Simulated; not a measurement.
# Li₂ZnO₂ (Cm) at 2 levels of theory

One geometry, relaxed with PBE; plane waves with PAW potentials, scalar-relativistic. No spin polarisation. Gaps are the least over mesh and band path; pressure is positive in compression.

```
Li Zn O
1.0
     3.70698   -3.17232   -0.01563
     3.70698    3.17232   -0.01563
    -1.83535    0.00000    4.95031
Li Zn O
4 2 4
Direct
  0.00612 0.51247 0.98956
  0.51247 0.00612 0.98956
  0.54457 0.54457 0.10873
  0.90897 0.90897 0.58953
  0.04027 0.04027 0.12513
  0.41277 0.41277 0.60041
  0.22211 0.71916 0.83103
  0.81867 0.81867 0.21629
  0.71916 0.22211 0.83103
  0.31448 0.31448 0.21872
```

| level | cutoff (eV) | k mesh | gap (eV) | pressure (GPa) |
| --- | --- | --- | --- | --- |
| PBE | 420 | 6×6×6 | 1.86 | 0.0 |

Problem. What comes out on the same cell with LDA?

Solution.
| level | cutoff (eV) | k mesh | gap (eV) | pressure (GPa) |
| --- | --- | --- | --- | --- |
| LDA | 420 | 6×6×6 | 1.77 | -7.2 |

The structure comes from a generated guess; another structure or a mixture of phases may lie lower.

Wall time of the runs with 10 atoms in the input, where recorded: PBE cell relaxation, 53 s; LDA single point, 2.6 min; PBE single point, 2.6 min. They ran on one thread of Intel Xeon 6975P-C (Granite Rapids). The times give a sense of scale, and aren't a controlled comparison. The hosts were shared, and the program was a development build.
